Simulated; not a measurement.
# Strain and the gap of Na2Se (antifluorite)

Na2Se built on the antifluorite prototype, relaxed with r2SCAN in a plane-wave code. Space group Fm-3m (No. 225), cubic; conventional cell a = 6.782 Å, 26.00 Å³ an atom. Se is surrounded by 8 Na at 2.94 Å; Na is surrounded by 4 Se at 2.94 Å.

The axes x, y and z are those of this cell:
```xyz
3
Lattice="0.0000 3.3910 3.3910 3.3910 0.0000 3.3910 3.3910 3.3910 0.0000" Properties=species:S:1:pos:R:3 pbc="T T T"
Se    0.0000    0.0000    0.0000
Na    1.6955    1.6955    1.6955
Na    5.0865    5.0865    5.0865
```

Unstrained: PBE gives a direct gap of 2.094 eV at Γ. The r2SCAN gap is direct at Γ: 2.666 eV. With HSE06 the gap is 3.004 eV and direct, at Γ. Meshes: PBE 6×6×6, r2SCAN 6×6×6, HSE06 4×4×4. Strains are changes of length per length, and xy shears are angles. After each strain the atoms were relaxed again with r2SCAN within the symmetry that the strain leaves, so tilts or polar shifts that break it weren't tested; points keep the names that they have in the unstrained zone. No spin polarisation and no zero-point or thermal motion.

Changes of the least gap in eV (an overlap counts as a negative gap):
```csv
strain,volume change (%),space group,PBE,r2SCAN,HSE06,"energy rise, r2SCAN (meV/atom)"
isotropic -0.71 % on every length,-2.1,Fm-3m,+0.060,+0.065,+0.068,1.0
"xy shear, engineering strain (angle) -1.44 %",0.0,Immm,-0.022,-0.023,-0.022,0.3
uniaxial +2.05 % along z,+2.1,I4/mmm,-0.071,-0.075,-0.079,1.6
```

Isotropic -0.71 % on every length. HSE06: the gap goes from 3.004 to 3.072 eV (+0.068 eV). Stress change with r2SCAN, compression positive: xx +0.59, yy +0.59, zz +0.59 GPa. For HSE06, dE_g/d ln V = -3.2 eV over this step.

Xy shear, engineering strain (angle) -1.44 %. HSE06: the gap goes from 3.004 to 2.982 eV (-0.022 eV); with r2SCAN the top three valence levels at Γ, degenerate before, become 1+1+1 from the top over 42 meV. Stress change with r2SCAN, compression positive: xx 0.00, yy 0.00, zz 0.00, xy +0.24 GPa.

Uniaxial +2.05 % along z, other directions held. HSE06: the gap goes from 3.004 to 2.925 eV (-0.079 eV); with r2SCAN the top three valence levels at Γ, degenerate before, become 2+1 from the top over 41 meV. Stress change with r2SCAN, compression positive: xx -0.29, yy -0.29, zz -0.96 GPa.

The runs are scalar-relativistic, without spin-orbit coupling.

The meshes of the hybrids are coarse, so their gaps aren't converged to the digits shown.

The splittings at Γ are without spin-orbit coupling, which regroups them where it is of like size or larger.

Wall-clock times with 3 atoms in the input: PBE single point (4 runs), 1.6 to 4.8 s each; r2SCAN single point (4 runs), 3.4 to 9.8 s each; HSE06 single point (4 runs), 21 to 94 s each. They ran on 2 to 4 threads (processor not recorded). This isn't a like-for-like benchmark. The program was a development build.
